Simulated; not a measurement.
Eigenvalues along a path: InSb (wurtzite type)

```
In Sb
1.0
     4.33251    0.00000    0.00000
    -2.16626    3.75207    0.00000
     0.00000    0.00000    7.18589
In Sb
2 2
Direct
  0.33333 0.66667 0.00224
  0.66667 0.33333 0.50224
  0.33333 0.66667 0.37376
  0.66667 0.33333 0.87376
```

The cell comes from a relaxation on PAW files under the same functional, begun from a prototype that needn't be the stable phase.

Computed with an electronic-structure code; functional PBE, scalar-relativistic. Settings: a Γ-centred 8×8×5 k mesh, Fermi–Dirac smearing of 0.05 eV, no spin polarisation. Methods: LAPW: all electrons, basis error target 1 meV/atom.

This run: volume at 0.8 of the series' base cell.

Spin–orbit coupling is left out, which matters for the heavy atoms.

Path points, in fractions of the reciprocal vectors: Γ (0.000, 0.000, 0.000), M (0.500, 0.000, 0.000), K (0.333, 0.333, 0.000), A (0.000, 0.000, 0.500), L (0.500, 0.000, 0.500), H (0.333, 0.333, 0.500). Levels in eV from the valence-band top; bands 27 to 51, counted from the lowest band of the run. The gap is 0.60 eV, the pressure 13.97 GPa.

```
# k(1/Å) point b27 b28 b29 b30 b31 b32 b33 b34 b35 b36 b37 b38 b39 b40 b41 b42 b43 b44 b45 b46 b47 b48 b49 b50 b51
0.000 Γ -15.23 -15.15 -15.14 -15.14 -15.11 -15.11 -15.01 -15.01 -15.00 -15.00 -11.93 -10.16 -6.59 -1.36 -1.36 -0.28 0.00 0.00 0.60 0.69 2.70 2.70 3.03 4.51 4.51
0.209 - -15.24 -15.15 -15.14 -15.13 -15.10 -15.10 -15.02 -15.01 -15.00 -15.00 -11.77 -10.03 -6.52 -2.53 -1.68 -1.50 -0.52 -0.25 1.38 1.62 2.68 3.04 3.41 4.56 5.11
0.419 - -15.26 -15.19 -15.13 -15.12 -15.09 -15.09 -15.02 -15.01 -15.01 -15.00 -11.31 -9.68 -6.43 -3.93 -3.30 -2.26 -1.23 -0.76 1.28 2.01 3.30 3.56 3.65 5.26 5.97
0.628 - -15.27 -15.22 -15.11 -15.11 -15.07 -15.07 -15.03 -15.02 -15.01 -15.00 -10.65 -9.33 -6.64 -4.89 -4.34 -2.71 -2.10 -1.19 1.02 1.98 3.19 3.69 3.98 5.90 6.32
0.837 M -15.28 -15.24 -15.11 -15.11 -15.07 -15.06 -15.03 -15.02 -15.00 -14.99 -10.18 -9.32 -6.71 -5.66 -4.22 -2.87 -2.58 -1.34 0.92 1.92 3.11 3.68 4.57 5.22 6.77
0.958 - -15.28 -15.24 -15.11 -15.11 -15.07 -15.07 -15.03 -15.02 -15.01 -15.00 -10.14 -9.32 -6.67 -5.67 -4.20 -3.12 -2.61 -1.67 1.37 2.34 2.63 4.02 4.80 5.20 6.75
1.079 - -15.27 -15.25 -15.11 -15.10 -15.07 -15.07 -15.03 -15.02 -15.01 -15.00 -10.01 -9.32 -6.56 -5.71 -4.22 -3.50 -2.71 -2.29 2.02 2.42 3.17 4.53 5.12 5.25 6.66
1.200 - -15.27 -15.25 -15.12 -15.09 -15.07 -15.07 -15.02 -15.02 -15.01 -15.00 -9.80 -9.38 -6.38 -5.85 -4.44 -3.49 -2.91 -2.77 1.62 3.66 3.81 5.00 5.26 5.70 6.42
1.321 K -15.26 -15.26 -15.12 -15.08 -15.08 -15.07 -15.02 -15.02 -15.02 -15.00 -9.56 -9.56 -6.12 -6.12 -4.57 -3.21 -3.21 -2.93 1.48 4.15 4.15 5.37 5.37 5.98 6.05
1.562 - -15.27 -15.24 -15.12 -15.10 -15.07 -15.07 -15.02 -15.02 -15.01 -15.00 -10.28 -9.24 -6.57 -5.23 -4.07 -3.91 -2.44 -2.36 1.91 3.28 3.64 4.08 5.10 5.40 5.96
1.804 - -15.26 -15.20 -15.12 -15.12 -15.08 -15.08 -15.02 -15.02 -15.01 -15.00 -11.12 -9.55 -6.43 -3.99 -3.75 -2.94 -1.40 -1.38 2.40 2.41 2.96 3.22 4.36 4.73 5.16
2.046 - -15.24 -15.16 -15.14 -15.13 -15.10 -15.10 -15.02 -15.02 -15.01 -15.00 -11.72 -9.99 -6.50 -2.73 -1.94 -1.66 -0.59 -0.39 1.69 1.70 2.49 3.23 3.61 4.39 5.34
2.288 Γ -15.23 -15.15 -15.14 -15.14 -15.11 -15.11 -15.01 -15.01 -15.00 -15.00 -11.93 -10.16 -6.59 -1.36 -1.36 -0.28 0.00 0.00 0.60 0.69 2.70 2.70 3.03 4.51 4.51
2.397 - -15.23 -15.15 -15.14 -15.14 -15.11 -15.11 -15.01 -15.01 -15.00 -15.00 -11.88 -10.28 -6.39 -1.32 -1.32 -1.00 -0.07 -0.07 0.64 1.30 2.77 2.77 2.99 4.41 4.41
2.506 - -15.22 -15.16 -15.13 -15.13 -15.12 -15.12 -15.01 -15.01 -15.00 -15.00 -11.75 -10.58 -5.83 -2.06 -1.20 -1.20 -0.27 -0.27 0.76 1.71 2.95 2.95 3.29 4.16 4.16
2.615 - -15.20 -15.17 -15.13 -15.13 -15.12 -15.12 -15.01 -15.01 -15.00 -15.00 -11.54 -10.93 -5.06 -3.13 -1.02 -1.02 -0.53 -0.53 0.96 1.53 3.20 3.20 3.84 3.84 4.16
2.725 A -15.19 -15.19 -15.13 -15.13 -15.13 -15.13 -15.01 -15.01 -15.01 -15.01 -11.26 -11.26 -4.14 -4.14 -0.79 -0.79 -0.79 -0.79 1.23 1.23 3.51 3.51 3.51 3.51 5.15
2.934 - -15.20 -15.20 -15.12 -15.12 -15.12 -15.12 -15.01 -15.01 -15.01 -15.01 -11.11 -11.11 -4.22 -4.22 -1.80 -1.80 -1.09 -1.09 1.98 1.98 3.34 3.34 4.02 4.02 5.05
3.143 - -15.22 -15.22 -15.11 -15.11 -15.10 -15.10 -15.02 -15.02 -15.01 -15.01 -10.69 -10.69 -4.85 -4.85 -2.59 -2.59 -1.64 -1.64 1.61 1.61 3.50 3.50 5.05 5.05 5.44
3.353 - -15.25 -15.25 -15.10 -15.10 -15.09 -15.09 -15.02 -15.02 -15.00 -15.00 -10.11 -10.11 -5.98 -5.98 -2.52 -2.52 -2.08 -2.08 1.12 1.12 2.63 2.63 5.68 5.68 6.74
3.562 L -15.26 -15.26 -15.10 -15.10 -15.09 -15.09 -15.02 -15.02 -15.00 -15.00 -9.77 -9.77 -6.55 -6.55 -2.39 -2.39 -2.24 -2.24 0.93 0.93 2.25 2.25 5.78 5.78 6.74
3.683 - -15.26 -15.26 -15.09 -15.09 -15.09 -15.09 -15.02 -15.02 -15.00 -15.00 -9.74 -9.74 -6.54 -6.54 -2.73 -2.73 -2.16 -2.16 1.17 1.17 2.47 2.47 5.21 5.21 7.27
3.804 - -15.26 -15.26 -15.09 -15.09 -15.09 -15.09 -15.02 -15.02 -15.01 -15.01 -9.65 -9.65 -6.53 -6.53 -3.30 -3.30 -2.08 -2.08 1.47 1.47 3.24 3.24 4.50 4.50 7.38
3.925 - -15.26 -15.26 -15.09 -15.09 -15.09 -15.09 -15.02 -15.02 -15.01 -15.01 -9.55 -9.55 -6.55 -6.55 -3.75 -3.75 -2.00 -2.00 1.58 1.58 3.86 3.86 4.58 4.58 6.76
4.045 H -15.26 -15.26 -15.09 -15.09 -15.09 -15.09 -15.01 -15.01 -15.01 -15.01 -9.49 -9.49 -6.57 -6.57 -3.91 -3.91 -1.97 -1.97 1.59 1.59 3.75 3.75 5.34 5.34 6.56
4.287 - -15.25 -15.25 -15.10 -15.10 -15.09 -15.09 -15.02 -15.02 -15.01 -15.01 -9.82 -9.82 -6.20 -6.20 -3.41 -3.41 -2.17 -2.17 1.80 1.80 3.96 3.96 4.55 4.55 5.33
4.529 - -15.23 -15.23 -15.11 -15.11 -15.10 -15.10 -15.02 -15.02 -15.01 -15.01 -10.51 -10.51 -5.11 -5.11 -2.52 -2.52 -2.30 -2.30 2.38 2.38 3.34 3.34 4.33 4.33 5.37
4.771 - -15.20 -15.20 -15.12 -15.12 -15.12 -15.12 -15.01 -15.01 -15.01 -15.01 -11.06 -11.06 -4.26 -4.26 -1.95 -1.95 -1.24 -1.24 2.22 2.22 3.10 3.10 4.31 4.31 4.96
5.012 A -15.19 -15.19 -15.13 -15.13 -15.13 -15.13 -15.01 -15.01 -15.01 -15.01 -11.26 -11.26 -4.14 -4.14 -0.79 -0.79 -0.79 -0.79 1.23 1.23 3.51 3.51 3.51 3.51 5.15
```

Time and hardware: the run behind this (4 atoms in its input) took 67 s on one thread of Intel Xeon 6975P-C (Granite Rapids), with a peak memory of 0.61 GiB. Command: `dft run input.yaml --threads 1 --pin off --max-ram 3072MiB --backend cpu --events-out ev --progress --plain --runs-dir out`. The host was shared with other jobs. The program was a development build.
